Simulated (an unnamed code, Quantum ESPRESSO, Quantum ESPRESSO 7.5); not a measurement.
**The work function of Ti(0001), 4 layers, one monolayer of Pd on top sites, level by level**

Wanted: work functions and the surface dipole of Ti(0001), 4 layers, one monolayer of Pd on top sites at several levels.

Main program and level: Quantum ESPRESSO 7.5; plane-wave DFT, PBE, GBRV ultrasoft pseudopotentials (geometry and cross-check by the unnamed code with PAW datasets; geometry under PBE).

This is a report of a sequence of runs, with most program output left out.

### 1. The starting structure

The cell holds 5 atoms: 4 Ti and 1 Pd. Its edges and angles: a = 2.950 Å, b = 2.950 Å, c = 26.027 Å, α = 90.0°, β = 90.0°, γ = 60.0°. It derives from Ti. Vacuum lies along c.

### 2. Geometry from the unnamed code

The geometry comes first, from a plane-wave PAW code, so that the later runs on this slab share one structure.

input.yaml reads:

```yaml
crystal:
  lattice:
    - [2.95, 0.0, 0.0]
    - [1.475, 2.5547749412, 0.0]
    - [0.0, 0.0, 26.0269]
  atoms:
    - { symbol: Ti, position: [0.6666666667, 0.6666666667, 0.3189008295] }
    - { symbol: Ti, position: [0.0, 0.0, 0.4088961805] }
    - { symbol: Ti, position: [0.6666666667, 0.6666666667, 0.4988915315] }
    - { symbol: Ti, position: [0.0, 0.0, 0.5888868824] }
    - { symbol: Pd, position: [0.0, 0.0, 0.7037680246] }
kpoints:
  mp_grid: { grid: [12, 12, 1] }
hamiltonian:
  xc: pbe
scf:
  occupations: { method: fermi_dirac, width: 0.1 }
  convergence: { dr2_threshold: 1.0e-08 }
efield:
  axis: 3
  dipole_correction: true
  ramp_position: 0.97
  ramp_width: 0.04
relax:
  f_tol: 0.01
  constraints: [{ sites: [0, 1] }]
output:
  write_potential: true
  write_density: true
  volumetric_format: npy
```

Launch:

```console
$ dft run input.yaml --threads 4 --pin off --max-ram 8192MiB --backend cpu --events-out ev --progress --plain --runs-dir out
```

Wall time 25 s (4 threads of Arm Neoverse V1, shared host); peak memory 0.55 GiB; 96 s of CPU time.

The steps of the relaxation:

```csv
step,energy less that of the first step (eV),largest force component (eV/Å)
1,0.0000,1.4550
2,-0.4382,1.4757
3,-0.7444,0.5919
4,-0.8335,0.2800
5,-0.8593,0.0172
6,-0.8594,0.0011
```

The atoms that moved most (Å):

```
atom     dx     dy      dz  length
 Pd5  0.000  0.000  -0.755   0.755
 Ti4  0.000  0.000  -0.055   0.055
 Ti3  0.000  0.000   0.027   0.027
```

The relaxed structure:

```cif
data_structure
_symmetry_space_group_name_H-M 'P 1'
_symmetry_Int_Tables_number 1
_cell_length_a 2.9500
_cell_length_b 2.9500
_cell_length_c 26.0269
_cell_angle_alpha 90.000
_cell_angle_beta 90.000
_cell_angle_gamma 60.000
_cell_volume 196.15
loop_
_atom_site_label
_atom_site_type_symbol
_atom_site_fract_x
_atom_site_fract_y
_atom_site_fract_z
_atom_site_occupancy
Ti1 Ti 0.66667 0.66667 0.31890 1
Ti2 Ti 0.00000 0.00000 0.40890 1
Ti3 Ti 0.66667 0.66667 0.49994 1
Ti4 Ti 0.00000 0.00000 0.58678 1
Pd5 Pd 0.00000 0.00000 0.67475 1
```

The relaxation lowers the energy by 172 meV an atom. Held were the atoms numbered 1 and 2; the forces quoted are those on the free ones.

This step gave:

```
free energy                     : -16970.4668 eV
energy at zero smearing         : -16970.3546 eV
smearing term TS                : 0.2244 eV
Fermi energy                    : 3.791 eV
symmetry operations             : 6
work function of the upper face : 4.515 eV
work function of the lower face : 4.416 eV
dipole along the normal         : -0.004137 e·Å
```

### 3. SCF with pw.x

The two faces differ, so the slab has a dipole. tefield with eamp = 0 and dipfield cancel the false field of the periodic images; the ramp (emaxpos, eopreg) must lie in the vacuum. pw.x drops all symmetry for this, which costs k-points.

Level of this step: plane-wave DFT, PBE, GBRV ultrasoft pseudopotentials (Quantum ESPRESSO 7.5).

scf.in reads:

```
&control
  prefix = 'scf'
  outdir = './out'
  pseudo_dir = './pseudo'
  calculation = 'scf'
  tprnfor = .true.
  tefield = .true.
  dipfield = .true.
/
&system
  ibrav = 0
  nat = 5
  ntyp = 2
  ecutwfc = 40
  ecutrho = 200
  occupations = 'smearing'
  smearing = 'mv'
  degauss = 0.02
  edir = 3
  emaxpos = 0.97
  eopreg = 0.04
  eamp = 0.0
/
&electrons
  conv_thr = 1e-07
  mixing_beta = 0.4
  electron_maxstep = 120
  mixing_mode = 'local-TF'
/
ATOMIC_SPECIES
  Ti  47.8670  ti_pbe_v1.4.uspp.F.UPF
  Pd  106.4200  pd_pbe_v1.4.uspp.F.UPF
CELL_PARAMETERS angstrom
  2.95000000002073 0.00000000000000 0.00000000000000
  1.47500000001037 2.55477494118205 0.00000000000000
  0.00000000000000 0.00000000000000 26.02690000000000
ATOMIC_POSITIONS crystal
  Ti  0.666666666667 0.666666666667 0.318900829500
  Ti  0.000000000000 0.000000000000 0.408896180500
  Ti  0.666666666667 0.666666666667 0.499937770307
  Ti  -0.000000000000 0.000000000000 0.586778367119
  Pd  -0.000000000000 0.000000000000 0.674749863443
K_POINTS automatic
  12 12 1 0 0 0
```

Launch:

```console
$ OMP_NUM_THREADS=1 mpirun -n 4 pw.x -nk 4 -in scf.in > scf.out
```

This step gave:

* free energy: -9192.2787 eV
* Fermi energy: 3.718 eV
* dipole along the normal: -0.003269 e·Å

The run needed 102 iterations to bring the estimated error under 1e-07 Ry; the largest force on any atom, held or free, is 0.61 eV/Å.

### 4. Potential by pp.x

plot_num = 11 writes the bare and Hartree potential. It leaves out exchange and correlation, which fade slowly, so it flattens close to the surface.

pot.in reads:

```
&inputpp
  prefix = 'scf'
  outdir = './out'
  filplot = 'pot.dat'
  plot_num = 11
/
```

Launch:

```console
$ OMP_NUM_THREADS=1 mpirun -n 4 pp.x -in pot.in > pot.out
```

Read from the output:

| Quantity | Value |
| --- | --- |
| slope of the potential above | 1.08e-4 eV/Å |
| upper vacuum line continued to the top atoms, over the Fermi level | 4.515 eV |
| work function of the lower face | 4.437 eV |
| slope of the potential below | -7.53e-4 eV/Å |
| lower vacuum line continued to the bottom atoms, over the Fermi level | 4.432 eV |

The potential energy, planar mean oscillates, so the rows of the table below give means over windows of 2.31 Å about each position, cut where the curve ends. Its maxima inside the range that stand out by 2 % of the span (Å: eV): 9.5: -0.181, 11.8: -0.259, 14.1: -0.849, 16.4: 0.258. Its minima: 8.3: -19.6, 10.6: -19.4, 13.0: -19.2, 15.3: -19.6, 17.6: -9.89.

Electrostatic potential energy of an electron, with the sawtooth; zero at the Fermi level. The potential energy, planar mean by z; means over each step:

```
z (Å)  potential energy, planar mean (eV)
 1.16                                4.44
 3.46                                4.43
 5.77                                3.92
 8.08                               -8.74
10.39                               -8.72
12.70                               -8.73
15.01                               -9.07
17.32                               -4.76
19.63                                3.88
21.94                                4.51
24.25                                4.52
```

Electrostatic potential energy in the ca plane at fractional y = 0.000, with atoms of Ti and Pd within 0.2 Å of it. With pseudopotentials it is smooth inside the atoms' cores, unlike the true potential.

Ten even steps from '0' (-72 eV) to '9' (5 eV), each cell a mean:
```
99986200489999998510168754568999999999999999
89998645789999999754578876679999999999999999
88999888899888899988899988899999999999999999
78899999999877889999999999999999999999999999
78999988999877899998899999999999999999999999
88998766899988899876789877789999999999999999
99997312589999998621268765568999999999999999
99986100389999998500058653468999999999999999
```
Columns run along c (16.0 Å, from fractional 0.32 to 0.94 of the cell; values clipped at the 3rd and 97th percentile), rows up along a (3.0 Å). Atoms in or near the plane, at fractional coordinates: Ti at (0.41, 0.00), Ti at (0.59, 0.00), Pd at (0.67, 0.00).

The vacuum is flat to 0.8 meV/Å, so its level is well defined. Inside the slab the curve depends on the local part of the pseudopotentials; only the vacuum level has a meaning of its own.

### 5. Macroscopic average

average.x takes the planar mean and smooths it over a window of one repeat.

avg.in reads:

```
1
pot.dat
1.0
444
3
4.4263055017
```

Launch:

```console
$ OMP_NUM_THREADS=1 average.x < avg.in > avg.out
```

The potential energy (planar mean) oscillates, so the rows of the table below give means over windows of 2.34 Å about each position, cut where the curve ends. Its maxima inside the range that stand out by 2 % of the span (Å: eV): 9.5: -0.188, 11.8: -0.248, 14.1: -0.835, 16.5: 0.315. Its minima: 8.3: -19.6, 10.7: -19.4, 13.0: -19.3, 15.3: -19.6, 17.6: -9.88.

Electrostatic potential energy of an electron, with the sawtooth; zero at the Fermi level; window 2.3423 Å. Table of potential energy by z; means over each step:

```
z (Å)  planar mean (eV)  running mean (eV)
 1.17              4.44               4.44
 3.51              4.43               4.43
 5.85              3.83               3.11
 8.19             -8.73              -7.62
10.53             -8.64              -8.60
12.87             -8.68              -8.75
15.21             -8.89              -8.84
17.55             -4.48              -4.22
19.89              4.20               3.53
22.23              4.51               4.51
24.57              4.51               4.51
```

Where the running mean is not flat inside, average.x's window, rounded to the grid, doesn't match the spacings there.

### 6. Valence density

The density shows how far the electrons spill into the vacuum.

rho.in reads:

```
&inputpp
  prefix = 'scf'
  outdir = './out'
  filplot = 'rho.dat'
  plot_num = 0
/
```

Launch:

```console
$ OMP_NUM_THREADS=1 mpirun -n 4 pp.x -in rho.in > rho.out
```

Numbers from this step:

* electrons by integration: 64.00 e

The valence density, planar mean oscillates, so the rows of the table below give means over windows of 2.37 Å about each position, cut where the curve ends. Its maxima inside the range that stand out by 2 % of the span (Å: e/Å³): 8.3: 1.40, 10.6: 1.40, 13.1: 1.41, 15.3: 1.41, 17.7: 1.77. Its minima: 9.5: 0.191, 11.8: 0.183, 14.1: 0.203, 16.3: 0.202.

Mean over planes. The valence density, planar mean by z; means over each step:

| z (Å) | valence density, planar mean (e/Å³) |
| --- | --- |
| 3.56 | 1.2e-4 |
| 5.93 | 0.0165 |
| 8.29 | 0.656 |
| 10.67 | 0.673 |
| 13.04 | 0.677 |
| 15.41 | 0.677 |
| 17.77 | 0.878 |
| 20.14 | 0.00675 |
| 22.52 | 1.0e-5 |

Valence density in the ca plane at fractional y = 0.000, with atoms of Ti and Pd within 0.2 Å of it. It is the smooth field of the valence electrons, not physical close to the nuclei.

Ten steps, logarithmic in the rise over the least value, from '0' (-0.01 × 1e0 e/Å³) to '9' (8.26 × 1e0 e/Å³), each cell a mean:
```
22235899732222223699964699984100000000000000
22223677422223222467643478853100000000000000
33222333222233322233322344432100000000000000
43222222222344322222222222221000000000000000
43222232222344322223222233321100000000000000
33223455322233322356533356642100000000000000
22224798632222223589854589974100000000000000
22236989732222223698964695985210000000000000
```
Columns run along c (16.0 Å, from fractional 0.32 to 0.94 of the cell), rows up along a (3.0 Å). Atoms in or near the plane, at fractional coordinates: Ti at (0.41, 0.00), Ti at (0.59, 0.00), Pd at (0.67, 0.00).

The density integrates to 64.000 electrons, as the 64 of the input ask.

### 7. Projections on atomic orbitals

Projections on atomic orbitals tell which layers and orbitals hold the states near the zero of energy.

pdos.in reads:

```
&projwfc
  prefix = 'scf'
  outdir = './out'
  filpdos = 'pdos'
  Emin = -4.282
  Emax = 7.718
  DeltaE = 0.1
  ngauss = 0
  degauss = 0.01
/
```

Launch:

```console
$ OMP_NUM_THREADS=1 mpirun -n 4 projwfc.x -in pdos.in > pdos.out
```

Read from the output:

| Quantity | Value |
| --- | --- |
| spilling of the projection | 0.0193 |

Projected DOS an atom over height of the atomic layer and energy from the Fermi level. Columns are the atomic layers from the bottom up.

Values in states/eV, 22 rows by 5 columns, each cell a mean:
```
2.28 1.75 1.80 1.90 0.64
2.53 1.32 1.30 0.94 0.41
1.76 0.92 0.81 0.71 0.64
1.65 1.73 1.68 1.25 0.81
1.33 1.02 1.00 0.86 1.22
0.91 1.11 1.21 0.93 1.43
1.00 1.20 1.29 1.20 3.13
0.74 1.05 0.95 0.72 4.69
0.42 0.63 0.48 0.42 3.25
0.33 0.30 0.49 0.82 3.47
0.26 0.25 0.28 0.38 3.03
0.15 0.19 0.23 0.57 3.48
0.15 0.16 0.15 0.14 0.50
0.10 0.19 0.16 0.17 0.26
0.06 0.11 0.07 0.09 0.12
0.02 0.07 0.09 0.07 0.05
0.01 0.04 0.06 0.05 0.03
0.00 0.00 0.00 0.00 0.00
0.00 0.00 0.00 0.00 0.00
0.00 0.00 0.00 0.00 0.00
0.00 0.00 0.00 0.00 0.00
0.00 0.00 0.00 0.00 0.00
```
Columns: height of the atomic layer (Å) from 8.3 to 17.6; rows upwards: energy from the Fermi level (eV) from -8 to 0.7.

The atomic orbitals miss 1.9 % of the occupied states; for empty states the projections can miss much more.

### 8. Self-consistent run: open boundaries by the effective screening medium

Open boundaries by another road: assume_isolated = 'esm' with bc1, the slab centred on z = 0.

esm.in reads:

```
&control
  prefix = 'esm'
  outdir = './out'
  pseudo_dir = './pseudo'
  calculation = 'scf'
  tprnfor = .true.
/
&system
  ibrav = 0
  nat = 5
  ntyp = 2
  ecutwfc = 40
  ecutrho = 200
  occupations = 'smearing'
  smearing = 'mv'
  degauss = 0.02
  assume_isolated = 'esm'
  esm_bc = 'bc1'
/
&electrons
  conv_thr = 1e-07
  mixing_beta = 0.4
  electron_maxstep = 120
  mixing_mode = 'local-TF'
/
ATOMIC_SPECIES
  Ti  47.8670  ti_pbe_v1.4.uspp.F.UPF
  Pd  106.4200  pd_pbe_v1.4.uspp.F.UPF
CELL_PARAMETERS angstrom
  2.95000000002073 0.00000000000000 0.00000000000000
  1.47500000001037 2.55477494118205 0.00000000000000
  0.00000000000000 0.00000000000000 26.02690000000000
ATOMIC_POSITIONS crystal
  Ti  0.666666666667 0.666666666667 -0.177924516972
  Ti  0.000000000000 0.000000000000 -0.087929165972
  Ti  0.666666666667 0.666666666667 0.003112423835
  Ti  -0.000000000000 0.000000000000 0.089953020647
  Pd  -0.000000000000 0.000000000000 0.177924516972
K_POINTS automatic
  12 12 1 0 0 0
```

Launch:

```console
$ OMP_NUM_THREADS=1 mpirun -n 4 pw.x -nk 4 -in esm.in > esm.out
```

Read from the output:

- free energy: -9192.2780 eV
- Fermi energy: -4.475 eV
- vacuum line at the lower end of the cell, over the Fermi level: 4.447 eV
- vacuum line at the upper end of the cell, over the Fermi level: 4.503 eV

The potential energy, planar mean oscillates, so the rows of the table below give means over windows of 2.32 Å about each position, cut where the curve ends. Its maxima inside the range that stand out by 2 % of the span (Å: eV): -3.5: -0.174, -1.2: -0.296, 1.2: -0.902, 3.6: 0.257. Its minima: -4.6: -19.6, -2.3: -19.3, 0.1: -19.3, 2.3: -19.6, 4.6: -9.91.

Electrostatic potential energy of an electron; zero at the Fermi level. Table of potential energy, planar mean by z; means over each step:

```csv
z (Å),"potential energy, planar mean (eV)"
-11.80,4.45
-9.48,4.44
-7.16,3.93
-4.84,-8.70
-2.52,-8.68
-0.20,-8.72
2.12,-9.03
4.44,-4.71
6.76,3.96
9.08,4.50
11.40,4.50
```

The vacuum levels are read from the outermost 0.7 Å of the cell on either side.

The run needed 100 iterations to bring the estimated error under 1e-07 Ry; the largest force on any atom, held or free, is 0.61 eV/Å.

The upper level is 4.503 eV against 4.515 eV from the periodic run.

### 9. SCF with pw.x: PW91, GBRV ultrasoft

Next, another level on the same atoms.

Level of this step: plane-wave DFT, PW91, GBRV ultrasoft pseudopotentials made under PBE (Quantum ESPRESSO 7.5). input_dft overrides the functional of the files.

gbrv-pw91.in, as its differences from the input of step 8:

```diff
@@ -1,3 +1,3 @@
 &control
-  prefix = 'esm'
+  prefix = 'gbrv-pw91'
   outdir = './out'
@@ -13,2 +13,3 @@
   ecutrho = 200
+  input_dft = 'pw91'
   occupations = 'smearing'
```

Launch:

```console
$ OMP_NUM_THREADS=1 mpirun -n 4 pw.x -nk 4 -in gbrv-pw91.in > gbrv-pw91.out
```

Numbers from this step:

```
free energy                                                    : -9198.2636 eV
Fermi energy                                                   : -4.492 eV
vacuum line at the lower end of the cell, over the Fermi level : 4.439 eV
vacuum line at the upper end of the cell, over the Fermi level : 4.546 eV
```

Electrostatic potential energy of an electron; zero at the Fermi level. The potential energy, planar mean by z:

| z (Å) | potential energy, planar mean (eV) |
| --- | --- |
| -12.5 | 4.44 |
| -12.0 | 4.44 |
| -11.5 | 4.44 |
| -11.0 | 4.44 |
| -10.5 | 4.44 |
| -10.0 | 4.44 |
| -9.5 | 4.44 |
| -9.0 | 4.44 |
| -8.5 | 4.43 |
| -8.0 | 4.41 |
| -7.5 | 4.35 |
| -7.0 | 4.15 |
| -6.5 | 3.57 |
| -6.0 | 1.95 |
| -5.5 | -2.30 |
| -5.0 | -13.8 |
| -4.5 | -18.6 |
| -4.0 | -6.32 |
| -3.5 | -0.223 |
| -3.0 | -4.43 |
| -2.5 | -17.0 |
| -2.0 | -15.4 |
| -1.5 | -3.16 |
| -1.0 | -0.457 |
| -0.5 | -7.61 |
| 0.0 | -18.9 |
| 0.5 | -12.0 |
| 1.0 | -1.75 |
| 1.5 | -2.47 |
| 2.0 | -14.1 |
| 2.5 | -18.3 |
| 3.0 | -6.16 |
| 3.5 | 0.216 |
| 4.0 | -4.03 |
| 4.5 | -9.50 |
| 5.0 | -7.46 |
| 5.5 | -0.349 |
| 6.0 | 3.42 |
| 6.5 | 4.27 |
| 7.0 | 4.48 |
| 7.5 | 4.53 |
| 8.0 | 4.54 |
| 8.5 | 4.54 |
| 9.0 | 4.55 |
| 9.5 | 4.55 |
| 10.0 | 4.55 |
| 10.5 | 4.55 |
| 11.0 | 4.55 |
| 11.5 | 4.55 |
| 12.0 | 4.55 |
| 12.5 | 4.55 |

The upper face goes from 4.503 eV (PBE, GBRV) to 4.546 eV, a change of +0.043 eV.

### 10. SCF with pw.x, with startingpot = atomic

A first try, with the settings that serve most slabs.

Level of this step: plane-wave DFT, PBE, SSSP efficiency pseudopotentials (Quantum ESPRESSO 7.5).

sssp-pbe.try.in, as its differences from the input of step 9:

```diff
@@ -1,3 +1,3 @@
 &control
-  prefix = 'gbrv-pw91'
+  prefix = 'sssp-pbe'
   outdir = './out'
@@ -11,5 +11,4 @@
   ntyp = 2
-  ecutwfc = 40
-  ecutrho = 200
-  input_dft = 'pw91'
+  ecutwfc = 45
+  ecutrho = 360
   occupations = 'smearing'
@@ -28,3 +27,3 @@
   Ti  47.8670  ti_pbe_v1.4.uspp.F.UPF
-  Pd  106.4200  pd_pbe_v1.4.uspp.F.UPF
+  Pd  106.4200  Pd_ONCV_PBE-1.0.oncvpsp.upf
 CELL_PARAMETERS angstrom
```

Launch:

```console
$ OMP_NUM_THREADS=1 mpirun -n 4 pw.x -nk 4 -in sssp-pbe.try.in > sssp-pbe.try.out
```

The run ended without convergence. The estimated SCF accuracy went from 4.14e+03 Ry in the first cycle kept to 2.36 Ry at best and 737 Ry in the last.

From atomic densities this run did not converge under open boundaries; a start from the density of a periodic run is one way round.

### 11. Ground state

A plain periodic run, loosely converged, makes a sound starting density. Its levels are not used.

sssp-pbe.pre.in, as its differences from the input of step 10:

```diff
@@ -1,3 +1,3 @@
 &control
-  prefix = 'sssp-pbe'
+  prefix = 'sssp-pbe.pre'
   outdir = './out'
@@ -16,7 +16,5 @@
   degauss = 0.02
-  assume_isolated = 'esm'
-  esm_bc = 'bc1'
 /
 &electrons
-  conv_thr = 1e-07
+  conv_thr = 1e-05
   mixing_beta = 0.4
```

Launch:

```console
$ OMP_NUM_THREADS=1 mpirun -n 4 pw.x -nk 4 -in sssp-pbe.pre.in > sssp-pbe.pre.out
```

Read from the output:

| Quantity | Value |
| --- | --- |
| free energy | -9933.8405 eV |
| Fermi energy | 3.828 eV |

[end of part 1 of 2]

[Logs are printed without paths, hosts, clocks, repeated set-up lines and the standing remarks that a program may print on its own settings, such as how far it seeks lower states.]

[Hosts, paths, dates, database ids (printed as entryN), source tags and the programs' standing remarks are cut or masked in the printed files.]

[Maps of the electrostatic potential energy from the unnamed code leave out the sawtooth potential of an applied field or a dipole correction, so their vacuum need not be flat; planar profiles and work functions include it.]
